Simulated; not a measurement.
**Relaxation: Y$_{2}$SeO$_{2}$**

input.yaml:

```yaml
crystal:
  lattice:
    - [1.944803, 3.368496, 0.0]
    - [-1.944803, 3.368496, 0.0]
    - [0.0, 0.0, 6.926001]
  atoms:
    - { symbol: Se, position: [0.0, 0.0, 0.0] }
    - { symbol: O, position: [0.3333, 0.3334, 0.62] }
    - { symbol: O, position: [0.6667, 0.6666, 0.38] }
    - { symbol: "Y", position: [0.3333, 0.3334, 0.29] }
    - { symbol: "Y", position: [0.6667, 0.6666, 0.71] }
  symmetry: { tolerance: 0.0003 }
kpoints:
  mp_grid: { grid: [8, 8, 4], shift: [0, 0, 0] }
magnetization:
  spin_polarized: false
scf:
  occupations: { method: gaussian, width: 0.2727 }
  lower_state_search: "off"
hamiltonian:
  pseudopotentials: { kind: paw }
  xc: r2scan
basis:
  ecutwfc: 500
  fft_grid_basis: typed
relax:
  max_steps: 40
  cell: { p_target: 0.0 }
output:
  forces: true
  stress: true
  eigenvalues: true
  bader: true
  populations: true
  elf: true
  write_potential: true
  volumetric_format: npy
  dos:
    e_range: [-12, 8]
    de: 0.05
    projected: { site_lists: { O: [O], Se: [Se], "Y": ["Y"] } }
  write_density: true
checkpoint:
  read: saved_state
```

Run with:

```bash
dft run input.yaml --threads 2 --pin off --max-ram 3584MiB --backend cpu --events-out ev --progress --plain --runs-dir out
```

Origin of the cell: a known structure type with other elements, at an estimated volume, so it need not be a known compound.

The saved state is a converged single point of the same cell.

Output (shortened):

```
Warning: the atoms were moved onto the symmetric positions of the space group found under crystal.symmetry.tolerance 3.0e-4 (fractional; no operation is sought that the atoms, as they stand i […]
Pseudopotentials: kind: paw
Pseudopotential: Se, paw, valence charge 16, recommended cutoff 500 eV (meta_gga), Se.paw
Pseudopotential: O, paw, valence charge 6, recommended cutoff 500 eV (meta_gga), O.paw
Pseudopotential: Y, paw, valence charge 11, recommended cutoff 500 eV (meta_gga), Y.paw
Functional definition: r2SCAN
  exchange = r2scan_x(k0 = k0, k1 = k1, a1 = a1)
  correlation = r2scan_c
Crystal: 5 atoms, lattice volume = 90.745 Å³
Basis set: ecut = 500 eV, 2299 PW (Γ), exchange–correlation on 120×120×216 points (64 copies of the dense FFT grid, shifted against one another)
Bands: 30, of which v1, the nominal top of the filled ones, is band 25 counted from 1 (24 counted from 0)
[… 13 lines left out …]
Initial density: read from a saved state, or passed on in memory by an earlier SCF of this step, an earlier step, the calling program or the single point that the run made first
Functional: x = r2scan, c = r2scan; τ floored in thin density (d = 2e-4 eV/Å³)
SCF iter   1: F=-14346.594976 eV  HF=-14346.592815 eV  Δρ=7.40e-4  dr2=1.36e-4  dr2_τ=4.14e-4
SCF iter   2: F=-14346.595066 eV  HF=-14346.594912 eV  Δρ=4.01e-4  dr2=4.29e-5  dr2_τ=4.53e-5
SCF iter   3: F=-14346.595073 eV  HF=-14346.595079 eV  Δρ=1.10e-4  dr2=9.69e-6  dr2_τ=1.65e-6
SCF iter   4: F=-14346.595079 eV  HF=-14346.595079 eV  Δρ=3.31e-5  dr2=7.52e-7  dr2_τ=1.47e-7
SCF iter   5: F=-14346.595079 eV  HF=-14346.595079 eV  Δρ=1.01e-5  dr2=6.79e-8  dr2_τ=1.85e-8
relax step   1: F+E_penalty+E_count = -14346.595079 eV  Δ(F+E_penalty+E_count) = +0.000e0 eV  max|allowed force component| = 5.969e-1 eV/Å  Δτ_max = 0.0000 Å  P = -5.396 GPa  Ω = 90.745 Å³  ( […]
relax step   2: F+E_penalty+E_count = -14346.565930 eV  Δ(F+E_penalty+E_count) = +2.915e-2 eV  max|allowed force component| = 9.973e-1 eV/Å  Δτ_max = 0.1066 Å  P = +4.323 GPa  Ω = 83.978 Å³ […]
relax step   3: F+E_penalty+E_count = -14346.689939 eV  Δ(F+E_penalty+E_count) = -9.486e-2 eV  max|allowed force component| = 5.075e-2 eV/Å  Δτ_max = 0.0363 Å  P = -0.092 GPa  Ω = 86.578 Å³ […]
relax step   4: F+E_penalty+E_count = -14346.690409 eV  Δ(F+E_penalty+E_count) = -4.700e-4 eV  max|allowed force component| = 6.993e-2 eV/Å  Δτ_max = 0.0058 Å  P = +0.017 GPa  Ω = 86.587 Å³ […]
relax step   5: F+E_penalty+E_count = -14346.690654 eV  Δ(F+E_penalty+E_count) = -2.447e-4 eV  max|allowed force component| = 1.894e-2 eV/Å  Δτ_max = 0.0026 Å  P = +0.029 GPa  Ω = 86.535 Å³ […]
relax step   6: F+E_penalty+E_count = -14346.690715 eV  Δ(F+E_penalty+E_count) = -6.141e-5 eV  max|allowed force component| = 6.733e-4 eV/Å  Δτ_max = 0.0012 Å  P = +0.003 GPa  Ω = 86.531 Å³ […]
relax step   7: F+E_penalty+E_count = -14346.689079 eV  Δ(F+E_penalty+E_count) = +1.636e-3 eV  max|allowed force component| = 9.882e-4 eV/Å  Δτ_max = 0.0000 Å  P = +0.015 GPa  Ω = 86.531 Å³  stress off target by 1.47e-2 GPa […]
SCF 7 converged in 5 iterations: F = -14346.689079 eV  dr2 = 4.93e-11
basis re-selected at this cell: Δ(F+E_penalty+E_count) = +1.636e-3 eV, ΔP = +0.012 GPa vs the last step (what re-selecting the basis moved, of the pressure what is left beyond the Pulay corre […]
SCF converged after 5 iterations
Free energy (F): -14346.689079 eV
Harris-Foulkes:  -14346.689079 eV  (|F-HF|=7.09e-11)
Internal energy: -14346.689079 eV  (E = F + TS)
E sigma→0 (E₀):  -14346.689079 eV
Fermi energy:    11.388304 eV
--- Per-component energies (eV) ---
  E_band       = -552.319642
  E_kinetic    = 1086.798087
  E_local      = -4035.781634  (includes V_loc(G=0)·N_el)
  E_nonlocal   = -403.539257
  E_hartree    = 1745.437409
  E_xc         = -587.650477
  E_vxc        = -769.765444  (∫ρ·V_xc dr)
  E_paw        = -7926.987934  (= ΣΔE_a)
  E_vpaw       = 36.057436  (= ΣTr[D̂ρ^β])
  E_aug_tail   = 0.001888  (compensation charges beyond the density's cutoff)
  E_vtau       = 43.034433  (kinetic-family band-sum trace: ∫τ·v_τ [+ j·A + Jᵃ·Aᵃ] dr)
  E_ewald      = -4222.830603
  E_core_change = -2.136559  (= ΣΔE_core)
  E_smearing   = -0.000000  (= −TS)
  Σ components = -14346.689079   (vs F -14346.689079, Δ=0.00e0)
--- Forces (eV/Å), atoms counted from 1 ---
  atom   1  Se     0.000000     0.000000     0.000000
  atom   2  O      0.000000    -0.000000     0.000523
  atom   3  O     -0.000000     0.000000    -0.000523
  atom   4  Y      0.000000     0.000000    -0.000988
  atom   5  Y     -0.000000    -0.000000     0.000988
  max |Σ_I F_I| component: 4.63e-17 eV/Å
--- Stress (GPa, compression-positive) ---
        0.014532      -0.000000      -0.000000
       -0.000000       0.014532      -0.000000
       -0.000000      -0.000000       0.014716
  P = ⅓ Tr σ = 0.0146 GPa (0.146 kbar)
--- Relaxed structure (6 steps of the walk, 5 accepted, 1 SCFs on fresh bases) ---
  F+E_penalty+E_count = -14346.689079 eV   max|allowed force component| = 9.882e-4 eV/Å   (the final SCF, on the basis selected at the relaxed cell)
  cell:  # Å, volume = 86.5310 Å³
    - [1.916073, 3.318735, -4.039e-18]
    - [-1.916073, 3.318735, -4.039e-18]
    - [0.0, -8.305e-18, 6.803887]
  atoms:
    - { symbol: Se, position: [0.0, 0.0, 0.0] }
    - { symbol: O, position: [0.333333, 0.333333, 0.625395] }
    - { symbol: O, position: [0.666667, 0.666667, 0.374605] }
    - { symbol: Y, position: [0.333333, 0.333333, 0.291261] }
    - { symbol: Y, position: [0.666667, 0.666667, 0.708739] }
--- Löwdin populations: 5 sites ---
  site symbol       q [e]
     0     Se     16.5245
     1      O      6.7177
     2      O      6.7177
     3      Y      9.9554
     4      Y      9.9554
  spilling = 0.002588 (of n_electrons = 50.000000)
--- Bader charges: 5 sites ---
  site symbol  charge [e]  shift [e]
     0     Se     -1.3876     0.0000
     1      O     -1.4477     0.0001
     2      O     -1.4477     0.0001
     3      Y      2.1416     0.0001
     4      Y      2.1415     0.0001
  estimated error of the sums over rays = 6.5e-4 e
```

Before:

Space group P-3m1 (No. 164); the run's cell has a = 3.890 Å, b = 3.890 Å, c = 6.926 Å, α = 90.00°, β = 90.00°, γ = 60.00°. Shortest distances: O–Y 2.29 Å, O–O 2.79 Å, Se–Y 3.01 Å, O–Se 3.46 Å.

After:

Space group P-3m1 (No. 164); the run's cell has a = 3.832 Å, b = 3.832 Å, c = 6.804 Å, α = 90.00°, β = 90.00°, γ = 60.00°. Shortest distances: O–Y 2.27 Å, O–O 2.79 Å, Se–Y 2.97 Å, O–Se 3.38 Å.

* Free energy lowered by: 18.8 meV/atom
* Volume change: -4.64 %
* Final pressure: 0.01 GPa
* Relaxation steps listed: 7

Caveats: the relaxation held the start's symmetry, so the end may be a saddle point; wide smearing.

It ran for 58 s on 2 threads of Arm Neoverse V2 (shared host), peak memory 0.66 GiB, from a saved density.
